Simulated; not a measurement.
Level of theory: DFT PBE, scalar-relativistic, plane waves, PAW. All cells share a 420 eV cutoff and Γ-centred k meshes spaced at most about 0.3 Å⁻¹ (about 0.25 or finer for metals, 2π included). No spin polarisation.

Each guess is relaxed in cell and atoms at zero pressure, on a coarse mesh first where it starts far from rest and then on a converged one. The steps can't lower the symmetry of the start, but it can rise. Energies are static (0 K, no zero-point motion).

Two unrelaxed guesses for Ca2SnO3:

A.

```cif
data_structure
_symmetry_space_group_name_H-M 'P6/mmm'
_symmetry_Int_Tables_number 191
_cell_length_a 3.8656
_cell_length_b 3.8656
_cell_length_c 5.6002
_cell_angle_alpha 90.000
_cell_angle_beta 90.000
_cell_angle_gamma 120.000
_cell_volume 72.47
loop_
_atom_site_label
_atom_site_type_symbol
_atom_site_symmetry_multiplicity
_atom_site_Wyckoff_symbol
_atom_site_fract_x
_atom_site_fract_y
_atom_site_fract_z
_atom_site_occupancy
Ca1 Ca 2 c 0.33333 0.66667 0.00000 1
Sn1 Sn 1 a 0.00000 0.00000 0.00000 1
O1 O 3 f 0.50000 0.00000 0.00000 1
```

B.

```cif
data_structure
_symmetry_space_group_name_H-M 'P6/mmm'
_symmetry_Int_Tables_number 191
_cell_length_a 5.7168
_cell_length_b 5.7168
_cell_length_c 3.4508
_cell_angle_alpha 90.000
_cell_angle_beta 90.000
_cell_angle_gamma 120.000
_cell_volume 97.67
loop_
_atom_site_label
_atom_site_type_symbol
_atom_site_symmetry_multiplicity
_atom_site_Wyckoff_symbol
_atom_site_fract_x
_atom_site_fract_y
_atom_site_fract_z
_atom_site_occupancy
Ca1 Ca 2 c 0.33333 0.66667 0.00000 1
Sn1 Sn 1 a 0.00000 0.00000 0.00000 1
O1 O 3 g 0.50000 0.00000 0.50000 1
```

Question: Where do they end, and which end is lower?

Answer: B ends lower, by 0.63 eV/atom. A: P6/mmm at 12.1 Å³/atom → P6/mmm at 27.3 Å³/atom; B: P6/mmm at 16.3 Å³/atom → P6/mmm at 16.4 Å³/atom. Counting O atoms around Ca and Sn (those within 1.25 times the shortest such distance or 1.15 times the sum of covalent radii, 1.27 where that leaves under three; the shortest distance is added where it exceeds 1.18 times the sum of covalent radii), the end of A has Ca 3, Sn 6 from 3.6 Å and the end of B has Ca 6, Sn 12 from 3.4 Å. End of A. Conventional cell: a = 7.234 Å, c = 3.620 Å. Around Ca lie 3 O at 2.09 Å, 2 Ca at 3.62 Å, 3 Ca at 4.18 Å, 3 Sn at 4.18 Å and 6 O at 4.18 Å; around Sn lie 6 O at 3.62 Å, 2 Sn at 3.62 Å and 6 Ca at 4.18 Å; around O lie 2 Ca at 2.09 Å, 2 Sn at 3.62 Å and 6 O at 3.62 Å. End of B. Conventional cell: a = 6.058 Å, c = 3.094 Å. Ca has 6 O at 2.33 Å, 2 Ca at 3.09 Å, 3 Ca at 3.50 Å and 3 Sn at 3.50 Å; Sn is surrounded by 2 Sn at 3.09 Å, 12 O at 3.40 Å and 6 Ca at 3.50 Å; O has 4 Ca at 2.33 Å, 6 O at 3.03–3.09 Å and 4 Sn at 3.40 Å.

Ends held by symmetry can be saddle points. Neither end is the lowest form computed: that has space group Cmmm (No. 65) and lies 0.40 eV/atom below the better end. Some structure types and database cells were kept out of the candidates from the start, so a known form may be missing.
